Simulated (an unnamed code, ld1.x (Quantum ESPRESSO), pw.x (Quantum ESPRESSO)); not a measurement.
# protactinium: does the PAW potential hold in the solid?

```
Element                 : Pa
Generator               : ld1.x (Quantum ESPRESSO) 7.5
Type                    : PAW
Functional              : PBE
Relativity              : scalar-relativistic
Frozen core             : [Xe] 4f14 5d10
Valence charge          : 13
Reference configuration : 5f2 6s2 6p6 6d1 7s2 7p0
Partial waves           : 6s (bound): rcut 2.00, rcutus 2.40 bohr; 7s (bound): rcut 2.00, rcutus 2.40 bohr; 6p (bound): rcut 2.65, rcutus 3.20 bohr; 7p (bound, empty): rcut 2.65, rcutus 3.20 bohr; 6d (bound): rcut 3.60, rcutus 4.45 bohr; 6d channel at 2.1 Ry: rcut 3.60, rcutus 4.45 bohr; 5f (bound): rcut 1.45, rcutus 1.80 bohr; 5f channel at 2.3 Ry: rcut 1.45, rcutus 1.80 bohr
Local potential         : all-electron potential smoothed inside 3.60 bohr (lloc = -1)
Core correction         : Bessel-smoothed model core inside 1.05 bohr
Augmentation charge     : PSQ, radius 1.25 bohr
```

Crystal test: fcc Pa in pw.x 7.5, no spin, 12³ k-points, Fermi–Dirac smearing 0.01 Ry, cutoffs 75/600 Ry. The lattice is a test structure that the element need not adopt, and mesh and smearing are coarse.

pw.x input:

```
&control
  calculation='scf', prefix='x', pseudo_dir='./', outdir='./tmp', tstress=.true., disk_io='none'
/
&system
  ibrav=0, nat=1, ntyp=1, ecutwfc=75, ecutrho=600, nbnd=14,
  occupations='smearing', smearing='fd', degauss=0.01
/
&electrons
  conv_thr=1e-09, mixing_beta=0.4, electron_maxstep=70
/
ATOMIC_SPECIES
Pa 1.0 Pa.UPF
CELL_PARAMETERS angstrom
  0.00000000 2.32718221 2.32718221
  2.32718221 0.00000000 2.32718221
  2.32718221 2.32718221 0.00000000
ATOMIC_POSITIONS crystal
Pa 0.0000 0.0000 0.0000
K_POINTS automatic
12 12 12 0 0 0
```

```bash
pw.x < Pa.scf.in > Pa.scf.out
```

Problem. How does the run end?

Solution. Failed: no self-consistency to 1e-9 Ry within 70 iterations. The largest radius (4.45 bohr) exceeds half the bond length (3.11 bohr), so the spheres overlap, which is one possible source of error among others. Atomic configuration tests: test run stopped at test 7 of 7 (negative rho). The log shows:

```
     estimated scf accuracy    <       0.80716278 Ry
     iteration #  2     ecut=    75.00 Ry     beta= 0.40
     negative rho (up, down):  4.887E-02 0.000E+00
     total energy              =    -996.22932537 Ry
     estimated scf accuracy    <       0.46284321 Ry
     iteration #  3     ecut=    75.00 Ry     beta= 0.40
     negative rho (up, down):  2.197E-01 0.000E+00
     total energy              =    -996.26728521 Ry
     estimated scf accuracy    <       0.14094743 Ry
     iteration #  4     ecut=    75.00 Ry     beta= 0.40
     negative rho (up, down):  2.421E-01 0.000E+00
     total energy              =    -996.30620432 Ry
     estimated scf accuracy    <       0.41334485 Ry
     [... 62 iterations left out ...]
     iteration # 67     ecut=    75.00 Ry     beta= 0.40
     negative rho (up, down):  1.747E+00 0.000E+00
     total energy              =    -996.09989679 Ry
     estimated scf accuracy    <       0.25937764 Ry
     iteration # 68     ecut=    75.00 Ry     beta= 0.40
     negative rho (up, down):  1.510E+00 0.000E+00
     total energy              =    -993.75824155 Ry
     estimated scf accuracy    <       1.85504593 Ry
     iteration # 69     ecut=    75.00 Ry     beta= 0.40
     c_bands:  1 eigenvalues not converged
     c_bands:  2 eigenvalues not converged
     c_bands:  4 eigenvalues not converged
     c_bands:  5 eigenvalues not converged
     [... 31 repeated lines left out ...]
     negative rho (up, down):  9.892E-01 0.000E+00
     total energy              =    -996.32030365 Ry
     estimated scf accuracy    <      35.83906443 Ry
     iteration # 70     ecut=    75.00 Ry     beta= 0.40
     [... 4 repeated lines left out ...]
     negative rho (up, down):  4.840E-03 0.000E+00
     total energy              =    -994.88077348 Ry
     estimated scf accuracy    <       7.87241083 Ry
     convergence NOT achieved after  70 iterations: stopping
     Message from routine punch:
     Nothing written, as per user request (disk_io='none')
```
